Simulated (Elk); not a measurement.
The nuclei carry fractional charges, and the cell as many electrons: an alchemical model of alloying.

Elk 11.2.3 (with local patches), all-electron APW+lo, PBE, scalar-relativistic bands, R·Kmax = 7.5, lmax = 8, energies extrapolated to zero smearing, Fermi–Dirac smearing of 0.054 eV, spheres of 2.58 bohr, meshes bcc 16×16×16, fcc 16×16×16, hcp 15×15×8; all structures at 18.21 Å³/atom, hcp at c/a = 1.62. For eight real non-magnetic metals such differences agreed with a second LAPW code within 2 meV/atom on the same meshes, but the meshes themselves leave up to 10 meV/atom. N(EF) comes from the interpolated density of states. The volume was set, not relaxed.

| structure | E − E(bcc, no spin) (meV/atom) | N(EF), interpolated DOS (states/eV/atom) |
| --- | --- | --- |
| bcc | 0.0 | 2.37 |
| fcc | -109.8 | 1.49 |
| hcp | -168.3 | 1.36 |

Task: Which nuclear charge gives this table?

Result: Z = 21.55, between Sc and Ti. Neighbours weren't tried against these numbers.

Run times: 3 timed runs behind this needed 9.5 to 22 s of wall time each, on one thread of Arm Neoverse V2. Launch command: `OMP_NUM_THREADS=1 elk`. The hosts were shared with other jobs.
